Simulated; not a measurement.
Antifluorite Cu₂O at its r2SCAN geometry, run in a PAW code at 2 levels of theory. Spin-unpolarised throughout. Whether this structure exists isn't addressed.

The LDA input:
```yaml
crystal:
  lattice:
    - [0.0, 2.5462829322, 2.5462829322]
    - [2.5462829322, 0.0, 2.5462829322]
    - [2.5462829322, 2.5462829322, 0.0]
  atoms:
    - { symbol: O, position: [0.0, 0.0, 0.0] }
    - { symbol: Cu, position: [0.25, 0.25, 0.25] }
    - { symbol: Cu, position: [0.75, 0.75, 0.75] }
kpoints:
  mp_grid: { grid: [8, 8, 8] }
  band_path:
    path:
      - [0.0, 0.0, 0.0]
      - [0.5, 0.0, 0.5]
      - [0.625, 0.25, 0.625]
      - [0.375, 0.375, 0.75]
      - [0.5, 0.5, 0.5]
      - [0.5, 0.25, 0.75]
      - [0.2, 0.0, 0.2]
    npoints: 1
hamiltonian:
  xc: lda
scf:
  occupations: { method: fermi_dirac, width: 0.02 }
  n_extra_bands: 4
output:
  forces: true
  stress: true
  eigenvalues: true
  write_density: true
  write_potential: true
  elf: true
  volumetric_format: npy
```

Main results, then, where recorded, the levels near the gap in eV from the Fermi energy (columns number the bands from 0), one row a point of the path (Γ, X, U, K, L, W, Γ–X (0.40)):
```
Crystal: 3 atoms, lattice volume = 33.018 Å³
Symmetry: 48 space group operations
Space group: Fm-3m (ITA 225)
```
```
Basis set: ecut = 420 eV, 645 PW (Γ)
k-points: 29 of 512
SCF converged after 7 iterations
Free energy (F): -13663.694303 eV
Internal energy: -13663.686530 eV  (E = F + TS)
E sigma→0 (E₀):  -13663.690416 eV
Entropy (-TS):   -0.007773 eV (-2.591 meV/atom)
Fermi energy:    12.854474 eV
--- Stress (GPa, compression-positive) ---
       -8.138112       0.000000       0.000000
        0.000000      -8.138112       0.000000
        0.000000       0.000000      -8.138112
  P = ⅓ Tr σ = -8.1381 GPa (-81.381 kbar)
```
```tsv
band_18	band_19	band_20	band_21	band_22	band_23	band_24
-0.379	-0.379	-0.034	-0.034	-0.034	7.775	7.775
-1.153	-0.835	-0.598	-0.414	2.337	5.310	6.291
-1.365	-1.043	-0.465	-0.386	3.456	4.694	5.318
-1.365	-1.043	-0.465	-0.386	3.456	4.694	5.318
-1.589	-1.253	0.035	0.035	0.812	3.838	9.007
-1.174	-1.124	-0.455	-0.455	4.529	5.415	5.415
-0.878	-0.391	-0.137	-0.137	-0.131	6.972	7.722
```

LDA gives no gap: the lowest nominally empty band dips 0.17 eV below the top of the last filled one (its bottom at Γ–X (0.40 of the way from Γ), the top at L), so the cell is a metal or semimetal at this level.

r2SCAN. Against the first input these blocks differ (the band path and keys that only write files left aside):
```yaml
hamiltonian:
  xc: r2scan
```

```
Basis set: ecut = 500 eV, 869 PW (Γ)
k-points: 29 of 512
SCF converged after 8 iterations
Free energy (F): -13828.284544 eV
Internal energy: -13828.278494 eV  (E = F + TS)
E sigma→0 (E₀):  -13828.281519 eV
Entropy (-TS):   -0.006050 eV (-2.017 meV/atom)
Fermi energy:    13.145741 eV
--- Stress (GPa, compression-positive) ---
       -0.017995       0.000000       0.000000
        0.000000      -0.017995       0.000000
        0.000000       0.000000      -0.017995
  P = ⅓ Tr σ = -0.0180 GPa (-0.180 kbar)
```
```tsv
band_18	band_19	band_20	band_21	band_22	band_23	band_24
-0.375	-0.375	-0.060	-0.060	-0.060	8.502	8.502
-1.152	-0.826	-0.607	-0.409	2.659	5.805	6.892
-1.348	-1.032	-0.470	-0.393	3.847	5.143	5.825
-1.348	-1.032	-0.470	-0.393	3.847	5.143	5.825
-1.566	-1.236	0.017	0.017	1.250	4.174	9.592
-1.153	-1.117	-0.460	-0.460	4.850	5.938	5.938
-0.869	-0.387	-0.151	-0.151	-0.113	7.641	8.415
```

With r2SCAN the bands overlap by 0.13 eV (counted from 1, band 22 peaks at L and band 23 bottoms out at Γ–X (0.40 of the way from Γ)): no gap. The mean stress is close to zero (-0.02 GPa).

Totals of different functionals can't be compared.

Cost: 5 timed runs behind this (inputs of 3 atoms) needed 1.7 to 17 s of wall time each (median 3.5 s), on 2 threads of Arm Neoverse V1. Among them: LDA single point, 1.7 s; r2SCAN single point, 3.5 s; r2SCAN relaxation, 12 s. Launch command: `dft run input.yaml --threads 2 --pin off --max-ram 2211MiB --backend cpu --events-out ev --progress --plain --runs-dir out`. This isn't a like-for-like benchmark. The hosts were shared, and the program was a development build.
